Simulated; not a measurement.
The elements of this relaxed trial crystal are hidden behind letters.

```
lattice vectors (Å)
   4.3127    0.0000    0.0000
  -2.1564    3.7349    0.0000
   0.0000    0.0000   21.0939
fractional positions
X 0.0000 0.0000 0.1647
X 0.0000 0.0000 0.8353
Z 0.0000 0.0000 0.5000
Z 0.0000 0.0000 0.0000
Z 0.0000 0.0000 0.3299
Z 0.0000 0.0000 0.6701
Q 0.3333 0.6667 0.0850
Q 0.3333 0.6667 0.4149
Q 0.3333 0.6667 0.7553
Q 0.6667 0.3333 0.2447
Q 0.6667 0.3333 0.5851
Q 0.6667 0.3333 0.9150
```

These are results of DFT PBE, scalar-relativistic, plane waves, PAW, not measurements. Plane waves to 420 eV, a 12×12×2 mesh through Γ for the 12-atom cell and 0.10 eV Gaussian smearing; no spin polarisation.

```
Space group                                 : P-3m1 (No. 164)
Conventional cell                           : a = 4.313 Å, c = 21.094 Å
Volume per atom                             : 28.31 Å³
Density                                     : 6.18 g/cm³
Formation energy                            : −0.44 eV/atom
Gap on the 12×12×2 mesh of the 12-atom cell : 0 eV (a metal)
```

Energies are uncorrected and count from the elements' standard states at the same level.

Question: X is an s-block element of period 3, Z is a d-block element of period 5 and Q is a p-block element of period 5. Which elements are they?

Answer: X = Mg, Z = Cd, Q = Te, so the formula is MgCd2Te3. Density times volume gives a mean mass of 6.18 × 28.31/1.6605 = 105.4 u per atom, and this set has 105.3 u. Among the elements that the hints allow, noble gases aside, only these give it. Around Mg lie 6 Te at 3.00–3.01 Å and 2 Cd at 3.47–3.48 Å; around Cd on a site of symmetry -3m lie 6 Te at 3.07 Å and 2 Cd at 3.59 Å; Te on its first site is surrounded by 3 Mg at 3.00 Å and 3 Cd at 3.07 Å; 4 more sites not described.

Spin–orbit coupling, which can matter for Te, is left out. Symmetry constrained the relaxation, so the result can be a saddle point. Another cell of MgCd2Te3 relaxed alike, in P3m1, lies 157 meV/atom lower, so this cell isn't the stable form at this level.

Wall times, where recorded: PBE single point (12 atoms), 31 s; PBE cell relaxation (2 runs, 6 to 12 atoms), 3 to 13 min each. They ran on one thread of Intel Xeon at 2.5 GHz (Skylake/Cascade Lake). Launch command: `dft run input.yaml --threads 1 --pin off --max-ram 2560MiB --backend cpu --events-out ev --progress --plain --runs-dir out`. This isn't a like-for-like benchmark. The hosts were shared, so the times are rough. The program was a development build.
